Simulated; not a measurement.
**RbCl (rocksalt): gap against strain (epitaxial in the xy plane)**

RbCl in the rocksalt structure, relaxed with r2SCAN, then strained (epitaxial in the xy plane; changes of length per length, axes as in the cell below) with the atoms relaxed again within the symmetry that is left. The symmetry is Fm-3m (No. 225, cubic); a = 6.612 Å in the conventional setting, 36.13 Å³ an atom. Rb is surrounded by 6 Cl at 3.31 Å; Cl is surrounded by 6 Rb at 3.31 Å. No spin polarisation and no zero-point or thermal motion.

```yaml
crystal:
  lattice:
    - [0.00000, 3.30581, 3.30581]
    - [3.30581, 0.00000, 3.30581]
    - [3.30581, 3.30581, 0.00000]
  atoms:
    - { symbol: Rb, position: [0.00000, 0.00000, 0.00000] }
    - { symbol: Cl, position: [0.50000, 0.50000, 0.50000] }
```

Gaps are the least over each mesh (PBE 6×6×6, r2SCAN 6×6×6, HSE06 4×4×4 when unstrained) and the special points, which keep their unstrained names; stress is the change from the unstrained cell, compression positive.

| strain (%) | free normal strain (%) | gap, PBE (eV) | gap, r2SCAN (eV) | gap, HSE06 (eV) | edges, HSE06 | in-plane stress, r2SCAN (GPa) | energy rise, r2SCAN (meV/atom) |
| --- | --- | --- | --- | --- | --- | --- | --- |
| -5.7 | +1.68 | 5.209 | 5.803 | 6.523 | Γ | +3.91 | 43.0 |
| 0.0 | 0.00 | 4.957 | 5.556 | 6.250 | Γ | 0.00 | 0.0 |
| +2.39 | -0.61 | 4.806 | 5.402 | 6.090 | Γ | -0.88 | 4.9 |

**Question.** Estimate the row for a strain of +0.5 %.

**Answer.**

| strain (%) | free normal strain (%) | gap, PBE (eV) | gap, r2SCAN (eV) | gap, HSE06 (eV) | edges, HSE06 | in-plane stress, r2SCAN (GPa) | energy rise, r2SCAN (meV/atom) |
| --- | --- | --- | --- | --- | --- | --- | --- |
| +0.5 | -0.07 | 4.923 | 5.522 | 6.214 | Γ | -0.22 | 0.2 |

Between zero and the nearest strains the slope of the HSE06 gap against strain is -0.048 eV per percent for negative and -0.072 for positive strain.

The meshes of the hybrids are coarse, so their gaps aren't converged to the digits shown.

Wall-clock times with 2 atoms in the input: PBE single point (4 runs), 0.65 to 1.5 s each; r2SCAN single point (4 runs), 1.6 to 2.9 s each; HSE06 single point (4 runs), 9.9 to 20 s each. They ran on 2 to 4 threads of AMD EPYC 7R13 (Zen 3), where recorded. Launch command of the longest: `dft run input.yaml --threads 2 --pin off --max-ram 2211MiB --backend cpu --events-out ev --progress --plain --runs-dir out`. The times give a sense of scale, and aren't a controlled comparison. Some hosts were shared with other jobs. The program was a development build.
